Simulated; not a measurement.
**N started in the widest void in wurtzite AlN, 97 atoms, charge +1**

All numbers come from an electronic-structure code (PAW, plane waves, no spin–orbit coupling) at the single k point (¼, ¼, ¼) without its symmetry partners. The atoms were relaxed with PBEsol in a fixed cell; other functionals are single points on those atoms unless said otherwise. The valence top and gap of the host come from its small cell on a dense mesh, with the band extrema sought between the mesh points, lined up by the mean potential, PBEsol gap 4.09 eV, HSE06 gap 5.54 eV. The charge correction uses an assumed dielectric constant of 8.5.

Cell: a = 9.341 Å, b = 10.787 Å, c = 9.967 Å, α = 90.00°, β = 90.00°, γ = 90.00°.

Nearest atoms after relaxation, from the placed atom (for vacancies from the middle of the vacant sites): N at 1.28 Å, Al at 1.87 Å, Al at 1.89 Å, Al at 2.61 Å, N at 2.66 Å, Al at 2.69 Å, Al at 2.73 Å, N at 2.73 Å.

Chemical potentials μ are those of reference phases of the elements at zero temperature by the same functional (the usual solids, diamond for C, grey Sn, and the molecules H2, N2, O2, F2, Cl2, Br2 and S8).

```
functional  E(defect) − E(host) − Σ nμ + q·E_VBM (eV)  monopole (eV)  alignment (eV)  formation energy at E_F = VBM (eV)  moment (μB)            wall time, shared host
    PBEsol                                       3.44           0.24            0.01                                3.69  0 (no spin)  67 s on NVIDIA H100 (relaxation)
     HSE06                                       3.20           0.24            0.02                                3.46  0 (no spin)               65 s on NVIDIA H100
```

HSE06 one-electron levels near the gap (the ten most localised at most), from the host's valence top, not corrected for the charge's images:

| level (eV) | spin | filling | atoms sharing it | element of the atom with most weight |
| --- | --- | --- | --- | --- |
| -0.25 | both | 2.00 | 54.0 | spread |
| -0.16 | both | 2.00 | 50.9 | spread |
| 0.87 | both | 2.00 | 4.4 | N |
| 2.50 | both | 0.00 | 3.9 | N |

The runs had no spin polarisation though PBEsol leaves holes or close levels at the Fermi level; a state of higher spin may be lower.

All elements are taken at their own reference at once; growth conditions shift these energies, within the limits that competing phases set.

One k point and a cell of this size can leave errors of several tenths of an eV in such numbers.

The added N does not remain an isolated interstitial but bonds to a lattice N at 1.28 Å, probably forming a split interstitial in which two N atoms share one anion site. This distance is close to that of an N=N double bond, and the Al contacts at 1.87 and 1.89 Å are ordinary Al–N bonds. Electron counting supports this picture: a pair replacing nitride in the +1 state is formally N₂²⁻, with two electrons in the π* shell. The localised N levels, filled at 0.87 eV and empty at 2.50 eV, are then most naturally the two π* components, whose degeneracy in the free molecule is lifted by the unequal Al surroundings. The first lies low in the HSE06 gap and the second near its middle.

The formation energies of 3.69 eV (PBEsol) and 3.46 eV (HSE06) apply with the Fermi level at the valence top, and the cost of this positive state rises as the Fermi level moves up. With only one charge state computed, neither donor nor acceptor transition levels can be assigned.
